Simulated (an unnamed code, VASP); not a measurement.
One calculation of AlN, two programs

File INCAR:

```
SYSTEM = AlN
  PREC = Accurate
  ENCUT = 520
  EDIFF = 1E-6
  ISMEAR = 0
  SIGMA = 0.05
  LREAL = .False.
  LASPH = .True.
  NELM = 100
  ALGO = Normal
  ISIF = 2
  LWAVE = .False.
  LCHARG = .False.
  LDIPOL = .True.
  IDIPOL = 3
  DIPOL = 0.5 0.5 0.348
  GGA = PE
  IVDW = 12
  NBANDS = 16
```

File KPOINTS:

```
regular mesh
0
Gamma
  9 9 1
  0 0 0
```

Contents of POSCAR:

```
AlN
1.0
    3.1214342503      0.0000000000      0.0000000000
   -1.5607171252      2.7032413570      0.0000000000
    0.0000000000      0.0000000000     17.5000000000
Al N
2 2
Direct
    0.3333333333      0.6666666667      0.2590014381
    0.3333333333      1.1666666666      0.4371395841
    0.6666666667      0.3333333334      0.2571428571
    0.0000000000      1.5000000000      0.4390090694
```

Input for the unnamed code:

```yaml
crystal:
  lattice:
    - [3.1214342503, 0.0, 0.0]
    - [-1.5607171252, 2.703241357, 0.0]
    - [0.0, 0.0, 17.5]
  atoms:
    - { symbol: Al, position: [0.3333333333, 0.6666666667, 0.2590014381] }
    - { symbol: "N", position: [0.6666666667, 0.3333333334, 0.2571428571] }
    - { symbol: Al, position: [0.3333333333, 1.1666666666, 0.4371395841] }
    - { symbol: "N", position: [0.0, 1.5, 0.4390090694] }
basis:
  ecutwfc: 420
kpoints:
  mp_grid: { grid: [9, 9, 1] }
hamiltonian:
  xc: pbe
  dispersion: d3bj
scf:
  occupations: { method: gaussian, width: 0.05 }
  eigensolver: { kind: davidson }
output:
  forces: true
  eigenvalues: true
efield:
  axis: 3
  dipole_correction: true
  ramp_width: 0.04
```

The cell was built by a generator and needn't be a form met in nature.

Alike in both runs: task single point; functional PBE; dispersion D3(BJ); k mesh 9 × 9 × 1; occupations gaussian, width 0.05 eV; no spin polarisation.

```csv
,VASP,unnamed code
version,VASP 6.6.1,unnamed code
potentials or method,"VASP PAW PBE potentials, release 64 (Al, N)","scalar-relativistic, plane waves, PAW"
plane-wave cutoff (eV),520,420
valence electrons in the cell,16,16
```

|  | VASP | unnamed code | unnamed code less VASP |
| --- | --- | --- | --- |
| gap on the k mesh at the Fermi level (eV) | 2.42 | 2.42 | -0.001 |
| rms of the force components (eV/Å) | 0.127 | 0.127 | -0.0001 |

The functional is the same, so the differences come from potentials, cutoffs and numerics.

PBE gaps usually lie below the measured ones, often by a third to a half.
